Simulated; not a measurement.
# OsBr3: from a trial structure to a relaxed crystal

Level of theory: DFT PBE, scalar-relativistic, plane waves, PAW. Cutoff 420 eV, Γ-centred k mesh, Gaussian smearing, collinear spin, first started from parallel moments.

OsBr3 was placed on the Li3N structure type (P6/mmm, No. 191), with Os in place of N, Br in place of Li, at a guessed volume.

```yaml
crystal:
  lattice:
    - [4.89253, 0.00000, 0.00000]
    - [-2.44627, 4.23706, 0.00000]
    - [0.00000, 0.00000, 5.16356]
  atoms:
    - { symbol: Os, position: [0.00000, 0.00000, 0.00000] }
    - { symbol: Br, position: [0.00000, 0.00000, 0.50000] }
    - { symbol: Br, position: [0.33333, 0.66667, 0.00000] }
    - { symbol: Br, position: [0.66667, 0.33333, 0.00000] }
```

Cell and atoms relax at zero pressure; the relaxation can't lower the symmetry of the start.

Energies over the elements count from the elements' standard structures at the same level, with no empirical corrections.

(1) Which crystal results?

(2) What are its volume, energy, gap and moment?

Results:

(1) It keeps P6/mmm (No. 191). The result has the Li3N structure. Conventional cell: a = 4.956 Å, c = 5.005 Å. Os is coordinated by 2 Br at 2.50 Å and 6 Br at 2.86 Å; around Br on Wyckoff site b (1 atom of the primitive cell) lie 2 Os at 2.50 Å; Br on Wyckoff site c (2 atoms of the primitive cell) is coordinated by 3 Os at 2.86 Å and 3 Br at 2.86 Å.

```xyz
4
Lattice="4.9561 0.0000 0.0000 -2.4781 4.2921 0.0000 0.0000 0.0000 5.0046" Properties=species:S:1:pos:R:3 pbc="T T T"
Os    0.0000    0.0000    0.0000
Br    0.0000    0.0000    2.5023
Br    0.0000    2.8614    0.0000
Br    2.4781    1.4307    0.0000
```

(2) The volume per atom is 26.61 Å³. The density is 6.71 g/cm³ and the energy over the elements is 0.68 eV/atom. The gap on the 12×12×10 mesh is 0 eV (a metal) and the net moment per atom is 0.38 μB. The largest site moment is 1.05 μB.

The final run used a 12×12×10 mesh on its 4-atom cell and 0.10 eV smearing. For metals, differences of a few meV/atom aren't resolved. Spin–orbit coupling is left out. Symmetry constrained the relaxation, so the result can be a saddle point.

Cost: 2 runs of about 3 core-minutes in all, on Arm Neoverse V2 (shared hosts).